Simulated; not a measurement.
## Relaxing iridium (omega (AlB2-type))

All numbers below come from DFT, r2SCAN, plane waves (500 eV) with PAW, scalar-relativistic. The PAW files were generated under PBE, with cores re-solved for the functional.

k-point mesh 9×9×12, Fermi-Dirac smearing 0.1 eV, no spin polarisation. Cell and atoms relax.

Starting structure:

```
Ir
1.0
     4.30811    0.00000    0.00000
    -2.15405    3.73093    0.00000
     0.00000    0.00000    2.64087
Ir
3
Direct
  0.00000 0.00000 0.00000
  0.33333 0.66667 0.50000
  0.66667 0.33333 0.50000
```

**Question.** The pressure at the start is 13.4 GPa. By how much does the volume change?

**Answer.** From 14.15 to 14.66 Å³ per atom, 3.6 %. The final cell has a = 4.349 Å, c = 2.686 Å (c/a = 0.618).

**Question.** How much energy does the relaxation gain?

**Answer.** 21.2 meV per atom.

Path of the relaxation (the plane waves are chosen anew near the end, which can shift the energy a little):

```
step  E − E(final) (meV/atom)  V (Å³/atom)  P (GPa)  max force (eV/Å)
   0                    21.25       14.149    13.41             0.000
   1                     0.87       14.732    -1.66             0.000
   2                     0.45       14.666    -0.12             0.000
   3                     0.45       14.661     0.00             0.000
   4                     0.00       14.661     0.02             0.000
```

Cost: the r2SCAN relaxation behind this (3 atoms in its input) took 94 s of wall time on one thread of Intel Xeon Platinum 8259CL (Skylake/Cascade Lake). Launch command: `dft run input.yaml --threads 1 --pin off --max-ram 3584MiB --backend cpu --events-out ev --progress --plain --runs-dir out`. The host was shared, and the program was a development build.
